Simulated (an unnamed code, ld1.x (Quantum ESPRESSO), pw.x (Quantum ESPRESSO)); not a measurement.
**palladium (Pd): does the TM potential hold in the solid?**

- Element: Pd (Z = 46)
- Generator: ld1.x (Quantum ESPRESSO) 7.5
- Type: norm-conserving Troullier–Martins (Kleinman–Bylander form)
- Functional: PBE
- Relativity: scalar-relativistic
- Frozen core: [Kr]
- Valence charge: 10
- Reference configuration: 4d10 5s0 5p0
- Partial waves: 5s (bound, empty): rc 2.95 bohr; 5p (bound, empty): rc 3.00 bohr; 4d (bound): rc 1.45 bohr
- Local potential: all-electron potential smoothed inside 2.00 bohr (lloc = -2)
- Core correction: a·sin(br)/r model core inside 0.90 bohr

Atomic tests: cutoffs needed: 70 Ry and 80 Ry (the cutoffs (Ry, on a coarse ladder) from which the occupation-weighted sum of valence levels, in a spherical-Bessel basis at the reference potential, stays within 10 and 1 mRy of its value at 400 Ry); ghost test: no extra level below or beside the all-electron valence levels (s, p, d, f tested) (spherical-Bessel basis up to 400 Ry, 20 bohr box); configuration tests: 1 of 7 tests not solved or not reliable.

Crystal test: bcc Pd in pw.x 7.5, no spin, 15³ k-points, Fermi–Dirac smearing 0.01 Ry, cutoffs 100/400 Ry. The reference is all-electron LAPW (unnamed code) with the same functional, mesh and smearing; V0 and B0 come from Birch–Murnaghan fits to the pressures at five volumes. Errors are pseudo minus all-electron; Δ is the rms difference of the E(V) curves that follow from these fits, minima aligned, over ±6 % about the mean V0. Mesh and smearing are coarse, so the numbers serve the comparison and aren't converged zero-temperature values; the lattice is a test structure that the element need not adopt.

| V (Å³/atom) | P all-electron (GPa) | P pseudo (GPa) |
| --- | --- | --- |
| 14.737 | 9.15 | 11.31 |
| 15.125 | 4.05 | 6.12 |
| 15.513 | -0.29 | 1.70 |
| 15.901 | -3.96 | -2.06 |
| 16.289 | -7.08 | -5.28 |

All-electron: a0 = 3.140 Å (V0 = 15.49 Å³/atom), B0 = 161.1 GPa.

Pseudopotential: mean pressure error (GPa): +1.98; a0 (Å): 3.154; a0 error (%): +0.42; B0 error (%): -4.4; Δ (meV/atom): 6.7. The largest radius (3.00 bohr) exceeds half the bond length (2.57 bohr), so the spheres overlap, which is one possible source of error among others. Atomic configuration tests: 1 of 7 tests not solved or not reliable. The logarithmic derivative shows an extra or strongly shifted pseudo pole above the reference energy (s near 1.75 Ry).

Problem. At the middle volume, how do free energy and pressure move when the wave cutoff is lowered (ecutrho kept at four times it)?

Solution.

```tsv
cutoff (Ry)	shift of F (meV/atom)	shift of P (GPa)
45	+3033.0	-139.83
60	+251.5	-19.56
80	+3.2	+0.12
```

Input at the middle volume:

```
&control
  calculation='scf', prefix='x', pseudo_dir='./', outdir='./tmp', tstress=.true., disk_io='none'
/
&system
  ibrav=0, nat=1, ntyp=1, ecutwfc=100, ecutrho=400, nbnd=12,
  occupations='smearing', smearing='fd', degauss=0.01
/
&electrons
  conv_thr=1e-09, mixing_beta=0.4, electron_maxstep=70
/
ATOMIC_SPECIES
Pd 1.0 Pd.UPF
CELL_PARAMETERS angstrom
  -1.57112932 1.57112932 1.57112932
  1.57112932 -1.57112932 1.57112932
  1.57112932 1.57112932 -1.57112932
ATOMIC_POSITIONS crystal
Pd 0.0000 0.0000 0.0000
K_POINTS automatic
15 15 15 0 0 0
```

```bash
pw.x < Pd.scf.in > Pd.scf.out
```

Lines of the output:

```
Message from routine setup:
     using ibrav=0 with symmetry is DISCOURAGED, use correct ibrav instead
     lattice parameter (alat)  =       5.1425  a.u.
     unit-cell volume          =     104.6869 (a.u.)^3
     number of electrons       =        10.00
     number of Kohn-Sham states=           12
     kinetic-energy cutoff     =     100.0000  Ry
     charge density cutoff     =     400.0000  Ry
     scf convergence threshold =      1.0E-09
     Exchange-correlation= PBE
     number of k points=   120  Fermi-Dirac smearing, width (Ry)=  0.0100
     iteration #  1     ecut=   100.00 Ry     beta= 0.40
     total energy              =     -76.60728229 Ry
     estimated scf accuracy    <       0.27791443 Ry
     iteration #  2     ecut=   100.00 Ry     beta= 0.40
     total energy              =     -76.66499710 Ry
     estimated scf accuracy    <       0.00281343 Ry
     iteration #  3     ecut=   100.00 Ry     beta= 0.40
     total energy              =     -76.66551316 Ry
     estimated scf accuracy    <       0.00059235 Ry
     iteration #  4     ecut=   100.00 Ry     beta= 0.40
     total energy              =     -76.66552796 Ry
     estimated scf accuracy    <       0.00001459 Ry
     iteration #  5     ecut=   100.00 Ry     beta= 0.40
     total energy              =     -76.66552915 Ry
     estimated scf accuracy    <       0.00000046 Ry
     iteration #  6     ecut=   100.00 Ry     beta= 0.40
     total energy              =     -76.66552927 Ry
     estimated scf accuracy    <       0.00000026 Ry
     iteration #  7     ecut=   100.00 Ry     beta= 0.40
     the Fermi energy is    13.2322 ev
!    total energy              =     -76.66552932 Ry
     estimated scf accuracy    <          2.8E-11 Ry
     smearing contrib. (-TS)   =      -0.00575819 Ry
     The total energy is F=E-TS. E is the sum of the following terms:
     one-electron contribution =       7.95778139 Ry
     hartree contribution      =       8.07589479 Ry
     xc contribution           =     -31.40634057 Ry
     ewald contribution        =     -61.28710674 Ry
     convergence has been achieved in   7 iterations
          total   stress  (Ry/bohr**3)                   (kbar)     P=       16.97
     Message from routine punch:
     Nothing written, as per user request (disk_io='none')
```

The run at the middle volume (120 k-points, 7 iterations) took about 20 s on one core of a shared host (Intel(R) Xeon(R) 6975P-C, 192 threads, 1512 GiB, load 86).
